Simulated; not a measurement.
The cell is SiSnHCl (chair-type functionalised monolayer); cell and atoms were relaxed with r2SCAN. In-plane lattice: a = 4.319 Å, b = 4.319 Å, γ = 120.0°; thickness between the outer nuclei 4.56 Å. Around Si lie 1 H at 1.50 Å and 3 Sn at 2.60 Å; around Sn lie 1 Cl at 2.33 Å and 3 Si at 2.60 Å; around H lie 1 Si at 1.50 Å; around Cl lie 1 Sn at 2.33 Å.

```yaml
crystal:
  lattice:
    - [4.31880, 0.00000, 0.00000]
    - [-2.15940, 3.74019, 0.00000]
    - [0.00000, 0.00000, 32.85307]
  atoms:
    - { symbol: Si, position: [0.33333, 0.66667, 0.31491] }
    - { symbol: Sn, position: [0.66667, 0.33333, 0.29270] }
    - { symbol: H, position: [0.33333, 0.66667, 0.36049] }
    - { symbol: Cl, position: [0.66667, 0.33333, 0.22177] }
```
Periodic in the plane only; c spans the vacuum.

4 runs of a plane-wave code on this cell differ in the functional (and in the settings that go with it). Levels are in eV from each run's valence top; v1 is the last filled band, c1 the first empty one.

Run A, mean stress -0.8 N/m (compression positive):
```tsv
point	v5	v3	v1	c1	c2	c3
Γ	-2.71	-1.74	0.00	0.90	3.02	3.57
M	-3.62	-2.21	-0.96	1.65	2.94	4.73
K	-3.32	-3.05	-1.67	3.11	4.36	5.06
```

Run B, mean stress 0.0 N/m (compression positive):
```tsv
point	v5	v3	v1	c1	c2	c3
Γ	-3.08	-2.23	0.00	1.72	3.94	4.42
M	-4.08	-2.62	-1.15	2.43	3.88	5.66
K	-3.76	-3.36	-2.05	4.14	5.30	6.01
```

Run C, mean stress 0.0 N/m (compression positive):
```tsv
point	v5	v3	v1	c1	c2	c3
Γ	-3.13	-2.29	0.00	2.34	4.61	5.10
M	-4.16	-2.69	-1.19	3.09	4.57	6.36
K	-3.84	-3.42	-2.12	4.84	5.98	6.71
```

Run D, mean stress 0.0 N/m (compression positive):
```tsv
point	v5	v3	v1	c1	c2	c3
Γ	-2.88	-1.88	0.00	1.31	3.55	3.89
M	-3.82	-2.34	-1.04	2.01	3.41	5.22
K	-3.50	-3.18	-1.78	3.63	4.90	5.54
```

Question: Match the runs to LDA, r2SCAN, HSE06, PBE0.

Answer: A is LDA, B is HSE06, C is PBE0, D is r2SCAN. In order of the gap: LDA 0.90, r2SCAN 1.31, HSE06 1.72, PBE0 2.34 eV.

Values at 0 K without nuclear motion; spin polarisation is off, and the phase may be a hypothetical one.

Spin-orbit coupling is left out, which matters wherever the heavy atoms make up the band edges.

The program warns that its thresholds are loose for a hybrid's stress.

The meshes of the hybrids are coarse, so their gaps aren't converged to the digits shown.

For some runs the program warns that the potential is rough where the density is thin, which bears on empty states near the vacuum.

Wall-clock times with 4 atoms in the input: LDA single point, 8.8 s; PBE band structure, 12 s; PBE relaxation, 16 s; r2SCAN single point, 20 s; r2SCAN relaxation, 42 s; PBE0 single point, 2.6 min; HSE06 single point, 2.6 min. They ran on 4 threads of Arm Neoverse V1. Launch command: `dft run input.yaml --threads 4 --pin off --max-ram 5529MiB --backend cpu --events-out ev --progress --plain --runs-dir out`. This isn't a like-for-like benchmark. The hosts were shared, so the times are rough. The program was a development build.
